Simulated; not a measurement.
**HfTe$_{2}$: one input, then a changed one**

The cell was built from the fluorite type and relaxed in the same program, and has space group Fm-3m; it needn't be a known or the stable phase.

First run: DFT, PBE, PAW with the program's default frozen-core files, scalar-relativistic.

Command: `dft run input.yaml --threads 1 --pin off --max-ram 3072MiB --backend cpu --events-out ev --progress --plain --runs-dir out` The run took 44 s on 1 thread of AMD EPYC 7R43 64-Core Processor (Zen 3), with other jobs on the host.

```yaml
crystal:
  lattice:
    - [0.0, 3.5469302657, 3.5469302657]
    - [3.5469302657, 0.0, 3.5469302657]
    - [3.5469302657, 3.5469302657, 0.0]
  atoms:
    - { symbol: Hf, position: [0.0, 0.0, 0.0] }
    - { symbol: Te, position: [0.25, 0.25, 0.25] }
    - { symbol: Te, position: [0.75, 0.75, 0.75] }
kpoints:
  mp_grid: { grid: [9, 9, 9] }
  band_path:
    path:
      - [0.0, 0.0, 0.0]
      - [0.5, 0.0, 0.5]
      - [0.625, 0.25, 0.625]
      - [0.375, 0.375, 0.75]
      - [0.0, 0.0, 0.0]
      - [0.5, 0.5, 0.5]
      - [0.5, 0.25, 0.75]
      - [0.5, 0.0, 0.5]
    npoints: 14
scf:
  occupations: { method: fermi_dirac, width: 0.08 }
hamiltonian:
  xc: pbe
  pseudopotentials: { kind: paw }
output:
  forces: true
  stress: true
  eigenvalues: true
  efg: { contact_densities: true }
  populations: true
  bader: true
  dos: { projected: true, de: 0.2, e_range: [-14, 8] }
  write_density: true
  write_potential: true
  elf: true
  volumetric_format: npy
```

Result: converged; pressure 0.01 GPa; no gap on the k mesh; 6 SCF iterations.

Spin–orbit coupling is left out, though it moves levels of the heavy atoms by tenths of an eV or more.

A second input differs as follows:

```diff
@@ -22,5 +22,5 @@
     npoints: 14
 scf:
-  occupations: { method: fermi_dirac, width: 0.08 }
+  max_iter: 50
 hamiltonian:
   xc: pbe
@@ -32,9 +32,3 @@
   efg: { contact_densities: true }
   populations: true
-  bader: true
-  dos: { projected: true, de: 0.2, e_range: [-14, 8] }
-  write_density: true
-  write_potential: true
-  elf: true
-  volumetric_format: npy
```

Task: What is wrong with it, and what does the program do?

Result: The fault is no occupation method. The run refused before any iteration. The log ends:
```
Error: YAML parse error: `scf.occupations.method` is required: fixed only where the cell keeps a band gap throughout the run, explicit beside scf.occupations.values (under evaluate: without them), else a smearing such as fermi_dirac (scf.occupations.width is optional; its entry in the input reference gives the default)
```
